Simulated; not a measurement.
input.yaml

```yaml
crystal:
  lattice:
    - [2.8638698861, 0.0, 0.0]
    - [-1.431934943, 2.4801840745, 0.0]
    - [0.0, 0.0, 4.5399943151]
  atoms:
    - { symbol: Ti, position: [0.3333333333, 0.6666666667, 0.25] }
    - { symbol: Ti, position: [0.6666666667, 0.3333333333, 0.75] }
hamiltonian:
  xc: lda
  pseudopotentials:
    kind: paw
    paw:
      Ti: "pseudopotentials/Ti.paw"
basis:
  ecutwfc: 420
  fft_grid_basis: typed
kpoints:
  mp_grid: { grid: [21, 21, 12], shift: [0, 0, 0] }
magnetization:
  spin_polarized: false
scf:
  occupations: { method: fermi_dirac, width: 0.1 }
  lower_state_search: "off"
output:
  stress: true
```

Output

```
Warning: the record states the generating functional pbe (its physics header spells it `PBE`), which answers neither for hamiltonian.xc's functional nor for the lda family's — results may be inconsistent (PPs are generated against a specific XC)
Engine: dft, aarch64-unknown-linux-gnu
Pseudopotentials: kind: paw
Pseudopotential: Ti, paw, valence charge 12, recommended cutoff 420 eV (normal) 
Functional definition: SPW92
  exchange = slater_x
  correlation = pw_c
Crystal: 2 atoms, lattice volume = 32.247 Å³
Basis set: ecut = 420 eV, 615 PW (Γ)
Bands: 16, of which v1, the nominal top of the filled ones, is band 12 counted from 1 (11 counted from 0)
Symmetry: 24 space group operations
Space group: P63/mmc (ITA 194), of the structure as read, at distance tolerance 3.2e-5 Å
k-points: 336 of 5292
Non-local potential: Ti, projectors of the file, l = 0: 3, l = 1: 2, l = 2: 3, l = 3: 1
PAW form: soft (Blöchl's): semilocal exchange-correlation on the pseudo side does not see the compensation charge
PAW frozen core: Ti, regenerated for the run's functional, and the local potential with it (the file was generated under x = pbe(κ = 0.804, μ = 0.2195149727645171), c = pbe(β = 0.06672455060314922))
PAW one-centre angular grid: Ti, 590 points (default); XC on 64 Gauss nodes
Initial density: superposition of atomic densities (neutral atoms: chi_scale 0, normalization atom), corrected by the library's trained network
Initial wavefunctions: pseudopotential atomic-orbital guess
Functional: x = slater, c = lda
SCF iter   1: F=—  HF=-4900.639502 eV  |F-HF|=—  |Δ(HF+E_count)|=         —  Δρ=6.39e-3  dr2=5.59e-3  ethr=1.77e-3  ⟨swp⟩=4.5  Hψ=50417  notcnv=0  defer=7
automatic band count: the SCF goes on with 20 bands, as 16 were too few: the levels above may hold too much charge
SCF iter   2: F=—  HF=-4900.637924 eV  |F-HF|=—  |Δ(HF+E_count)|=   1.58e-3  Δρ=3.25e-3  dr2=1.39e-3  ethr=2.33e-5  ⟨swp⟩=1.0  Hψ=9408  notcnv=0  defer=7
SCF iter   3: F=—  HF=-4900.637780 eV  |F-HF|=—  |Δ(HF+E_count)|=   1.44e-4  Δρ=2.94e-4  dr2=1.07e-5  ethr=5.80e-6  ⟨swp⟩=2.6  Hψ=9776  notcnv=0  defer=7
SCF iter   4: F=—  HF=-4900.637785 eV  |F-HF|=—  |Δ(HF+E_count)|=   4.63e-6  Δρ=1.98e-5  dr2=7.67e-8  ethr=4.45e-8  ⟨swp⟩=1.6  Hψ=8593  notcnv=0  defer=7
iter 5 did not close the SCF: its close was put off for the readings that it lacked (scf_convergence_deferred on its scf_iter line)
SCF iter   5: F=-4900.637785 eV  HF=-4900.637785 eV  |F-HF|=4.80e-9  |Δ(HF+E_count)|=   2.99e-8  Δρ=5.27e-6  dr2=6.80e-9  ethr=3.20e-10  ⟨swp⟩=2.6  Hψ=10884  notcnv=0  defer=7
SCF iter   6: F=-4900.637785 eV  HF=-4900.637785 eV  |F-HF|=8.09e-11  |Δ(HF+E_count)|=   1.93e-9  Δρ=6.11e-7  dr2=7.80e-11  ethr=2.83e-11  ⟨swp⟩=1.4  Hψ=19817  notcnv=0
SCF 1 converged in 6 iterations: F = -4900.637785 eV  dr2 = 7.80e-11
SCF converged after 6 iterations
Free energy (F): -4900.637785 eV
Harris-Foulkes:  -4900.637785 eV  (|F-HF|=8.09e-11)
Internal energy: -4900.564544 eV  (E = F + TS)
E sigma→0 (E₀):  -4900.601164 eV
Entropy (-TS):   -0.073241 eV (-36.620 meV/atom)
Fermi energy:    14.244237 eV
--- Per-component energies (eV) ---
  E_band       = -286.128327
  E_kinetic    = 548.275677
  E_local      = -1551.742404  (includes V_loc(G=0)·N_el)
  E_nonlocal   = 24.512900
  E_hartree    = 640.840127
  E_xc         = -194.313910
  E_vxc        = -244.579334  (∫ρ·V_xc dr)
  E_paw        = -1998.553003  (= ΣΔE_a)
  E_vpaw       = -344.275988  (= ΣTr[D̂ρ^β])
  E_aug_tail   = 0.000205  (compensation charges beyond the density's cutoff)
  E_ewald      = -2370.236037
  E_core_change = 0.651901  (= ΣΔE_core)
  E_smearing   = -0.073241  (= −TS)
  E_closure    = 0.000000  (closes the sum)
  Σ components = -4900.637785   (vs F -4900.637785, Δ=0.00e0)
--- Stress (GPa, compression-positive) ---
       -0.005997      -0.000000       0.000000
        0.000000      -0.005997       0.000000
        0.000000       0.000000      -0.086060
  P = ⅓ Tr σ = -0.0327 GPa (-0.327 kbar)
```

Launched by

```sh
dft run input.yaml --threads 2 --pin off --max-ram 5120MiB --backend cpu --events-out ev --progress --plain --runs-dir out
```

On 2 threads of Arm Neoverse V2 (shared host) this took about 4.4 s of wall time and 8.7 s of CPU time, with 0.43 GiB at the peak.
